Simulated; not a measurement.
A generator proposed this cell of HgTeI5.

```
Hg Te I
1.0
     5.17332    0.00000    0.00000
     0.00000    5.17332    0.00000
     0.00000    0.00000    9.46902
Hg Te I
1 1 5
Cartesian
  0.0000 0.0000 4.7345
  2.5867 2.5867 0.0000
  0.0000 2.5867 2.8698
  0.0000 2.5867 6.5993
  2.5867 0.0000 2.8698
  2.5867 0.0000 6.5993
  0.0000 0.0000 0.0000
```

Theory: DFT PBE, scalar-relativistic, plane waves, PAW. Cutoff 420 eV; k points 4×4×2 on the computed 7-atom cell (Γ-centred); Gaussian smearing, width 0.10 eV; no spin polarisation.

Formation energies are uncorrected and refer to the elements' standard structures at the same level. The references include crystalline Hg.

Q: Estimate its pressure, forces and energy as it stands.

A: The pressure is -0.2 GPa (the mean over three directions, positive in compression), the largest force is 0.26 eV/Å, and the energy is +0.35 eV/atom against the elements. The shortest distance is 3.19 Å.

Q: How much does it gain on relaxing, and where does it end?

A: Relaxing gains about 0.20 eV/atom (the start's value is from the coarse mesh, so the gain is rough) in 32 ionic steps and ends at +0.15 eV/atom on the finer mesh. The symmetry stays P4/mmm (No. 123). The volume per atom grows by 36.8 %, from 36.2 to 49.5 Å³. The shortest distance goes from 3.19 Å (Hg–I) to 3.19 Å (Te–I and I–I). The ratio c/a of the conventional cell changes by a factor of 2.06. Conventional cell: a = 4.515 Å, c = 17.003 Å. Around Hg lie 4 Hg at 4.52 Å and 8 I at 4.56 Å (long against the sum of covalent radii); Te has 4 I at 3.19 Å; I on a site of symmetry 2mm is surrounded by 4 I at 3.19 Å, 4 I at 4.52 Å and 2 Hg at 4.56 Å; 1 more site not described.

The last run used an 8×8×4 mesh (in the run's order of axes) for its 7-atom cell and Gaussian smearing of 0.10 eV. No dispersion correction is applied, so the spacing and binding between layers, chains or molecules are poorly described. Spin–orbit coupling, which can matter for Hg, I and Te, is left out. An odd number of electrons in the primitive cell allows no gap without spin; a larger cell or a magnetic state could open one. Hg atoms have no neighbour within bonding distance, so such a cell has in effect fallen apart. The cell is a metal run without spin; a magnetic state may lie lower. The reference forms of I and Te are held partly by dispersion forces, which this level lacks. The relaxation can't lower the symmetry of the start. Symmetry constrained the relaxation, so the result can be a saddle point.

Wall-clock times with 7 atoms in the input, where recorded: PBE single point, 3.4 s; PBE cell relaxation (2 runs), 46 s to 8.4 min each. They ran on one thread of AMD EPYC 9R45 (Zen 5). Launch command: `dft run input.yaml --threads 1 --pin off --max-ram 2560MiB --backend cpu --events-out ev --progress --plain --runs-dir out`. Each time covers all that its run computed. The hosts were shared, and the program was a development build.
